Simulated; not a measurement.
# Relaxing silicon (bcc)

Method: DFT, r2SCAN, plane waves (500 eV) with PAW, scalar-relativistic. The PAW files were generated under PBE, with cores re-solved for the functional.

k-point mesh 14×14×14, Fermi-Dirac smearing 0.1 eV, no spin polarisation. Cell and atoms relax.

Starting structure:

```yaml
crystal:
  lattice:
    - [-1.5541499093, 1.5541499093, 1.5541499093]
    - [1.5541499093, -1.5541499093, 1.5541499093]
    - [1.5541499093, 1.5541499093, -1.5541499093]
  atoms:
    - { symbol: Si, position: [0.0, 0.0, 0.0] }
hamiltonian:
  xc: r2scan
  pseudopotentials:
    kind: paw
    paw:
      Si: "pseudopotentials/Si.paw"
basis:
  ecutwfc: 500
  fft_grid_basis: typed
kpoints:
  mp_grid: { grid: [14, 14, 14], shift: [0, 0, 0] }
magnetization:
  spin_polarized: false
scf:
  occupations: { method: fermi_dirac, width: 0.1 }
relax:
  max_steps: 60
  f_tol: 0.01
  cell: {}
```

**Question.** What cell does the relaxation end in?

**Answer.** Im-3m with a = 3.045 Å; 14.12 Å³ per atom against 15.02 at the start (-6.0 %).

**Question.** How much energy does the relaxation gain?

**Answer.** 15.1 meV per atom.

Path of the relaxation (the plane waves are chosen anew near the end, which can shift the energy a little):

```csv
step,E − E(final) (meV/atom),V (Å³/atom),P (GPa),max force (eV/Å)
0,15.10,15.015,-5.09,0.000
1,0.71,14.310,-1.25,0.000
2,-0.03,14.095,0.17,0.000
3,-0.04,14.120,0.00,0.000
4,0.00,14.120,0.00,0.000
```

The r2SCAN relaxation behind this needed 10 s of wall time on one thread of Intel Xeon Platinum 8259CL (Skylake/Cascade Lake). The command was `dft run input.yaml --threads 1 --pin off --max-ram 3584MiB --backend cpu --events-out ev --progress --plain --runs-dir out`. The host was shared, so the time is rough. The program was a development build.
